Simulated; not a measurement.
Method: DFT PBE, scalar-relativistic, plane waves, PAW. Settings: cutoff 420 eV, Γ-centred meshes spaced at most about 0.3 Å⁻¹ (2π included), Gaussian smearing. No spin polarisation.

All energies are static (0 K, no zero-point motion).

Two forms of MgCd3Se4 were relaxed alike.

A.

```
CELL_PARAMETERS angstrom
6.14445 0.00000 0.00000
0.00000 6.14445 0.00000
0.00000 0.00000 6.14445
ATOMIC_POSITIONS crystal
Mg 0.00000 0.00000 0.00000
Cd 0.50000 0.00000 0.50000
Cd 0.00000 0.50000 0.50000
Cd 0.50000 0.50000 0.00000
Se 0.75537 0.75537 0.24463
Se 0.75537 0.24463 0.75537
Se 0.24463 0.75537 0.75537
Se 0.24463 0.24463 0.24463
```

B.

```
CELL_PARAMETERS angstrom
4.35311 0.00000 0.00000
-2.17655 3.76990 0.00000
0.00000 0.00000 14.16055
ATOMIC_POSITIONS crystal
Mg 0.00000 0.00000 0.74891
Cd 0.00000 0.00000 0.25130
Cd 0.33333 0.66667 0.99753
Cd 0.33333 0.66667 0.50575
Se 0.00000 0.00000 0.93290
Se 0.00000 0.00000 0.44108
Se 0.33333 0.66667 0.69535
Se 0.33333 0.66667 0.18717
```

Question: Which is lower in energy, and by how much?

Answer: They are level within the accuracy (1 meV/atom apart, with A the lower in these runs). A has Mg and Cd ordered on zinc blende sites, space group P-43m (No. 215), 29.0 Å³/atom and a gap of 0.99 eV on its mesh; B has Mg and Cd ordered on wurtzite sites, space group P3m1 (No. 156), 29.0 Å³/atom and a gap of 0.87 eV. Counting Se atoms around Cd and Mg (those within 1.25 times the shortest such distance or 1.15 times the sum of covalent radii, 1.27 where that leaves under three), A and B both have Mg 4, Cd 4. Both come from invented guesses. Shaken at random and relaxed again, A came back. Checks on A: no imaginary mode at Γ (other wave vectors untested).

Kohn–Sham gaps at this level usually fall short of measured ones. Cells without such a test can be saddle points.
